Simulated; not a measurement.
**Orderings of ZrTa3N4 on the rock salt lattice**

All numbers below come from DFT PBE, scalar-relativistic, plane waves, PAW. All cells share a 420 eV cutoff and Γ-centred k meshes spaced about 0.3 Å⁻¹ or finer (0.25 for metals, 2π included). No spin polarisation.

Temperature and zero-point effects are left out. Each row is a relaxed arrangement of Zr and Ta on shared sites of the rock salt type. The column n gives the unlike atoms among the 12 nearest shared sites, averaged over those sites; energies count from the lowest row.

| row | space group | source | atoms | n (of 12) | V (Å³/atom) | gap on mesh (eV) | ΔE (meV/atom) |
| --- | --- | --- | --- | --- | --- | --- | --- |
| 1 | R-3m (No. 166) | invented | 8 | 3.00 | 11.07 | 0 | 0.0 |
| 2 | Pmmm (No. 47) | invented | 8 | 5.00 | 11.06 | 0 | ? |
| 3 | I4/mmm (No. 139) | invented | 8 | 6.00 | 11.06 | 0 | 16.1 |

The cell of row 2:

```yaml
crystal:
  lattice:
    - [3.14926, 0.00000, 0.00000]
    - [0.00000, 4.44483, 0.00000]
    - [0.00000, 0.00000, 6.32296]
  atoms:
    - { symbol: Zr, position: [0.00000, 0.00000, 0.00000] }
    - { symbol: Ta, position: [0.50000, 0.50000, 0.25067] }
    - { symbol: Ta, position: [0.00000, 0.00000, 0.50000] }
    - { symbol: Ta, position: [0.50000, 0.50000, 0.74933] }
    - { symbol: N, position: [0.00000, 0.50000, 0.50000] }
    - { symbol: N, position: [0.50000, 0.00000, 0.74190] }
    - { symbol: N, position: [0.00000, 0.50000, 0.00000] }
    - { symbol: N, position: [0.50000, 0.00000, 0.25810] }
```

Question: Take rows 1 and 3 to fix a model with nearest pairs alone, and estimate the missing value.

Answer: The slope is (16.1 − 0.0)/(6.00 − 3.00) = 5.37 meV/atom for each unlike neighbour. At n = 5.00 that gives 0.0 + (5.37) × (5.00 − 3.00) = 10.7 meV/atom. The computed value is 9.8 meV/atom, so the model is off by +0.9. For this one row the model comes near; strain from unlike sizes and farther pairs are left out.

For metals, differences of a few meV/atom aren't resolved. These runs have no spin–orbit coupling, which can matter for Ta. The lowest form computed is outside the table: P-6m2, 102 meV/atom below the lowest row. Only small cells were tried; in real samples the shared sites are often disordered. Some candidate types were left out of the draw beforehand, so a known form may be missing.

Wall time of the runs, where recorded: PBE cell relaxation (12 runs, 8 atoms), 15 s to 5 min each on one thread; PBE phonon run, 19 min on 3 threads. They ran on Intel Xeon Platinum 8259CL (Skylake/Cascade Lake). Launch command of the longest: `dft run input.yaml --threads 3 --pin off --max-ram 7680MiB --backend cpu --events-out ev --progress --plain --runs-dir out`. Each time covers all that its run computed. The hosts were shared, so the times are rough. The program was a development build.
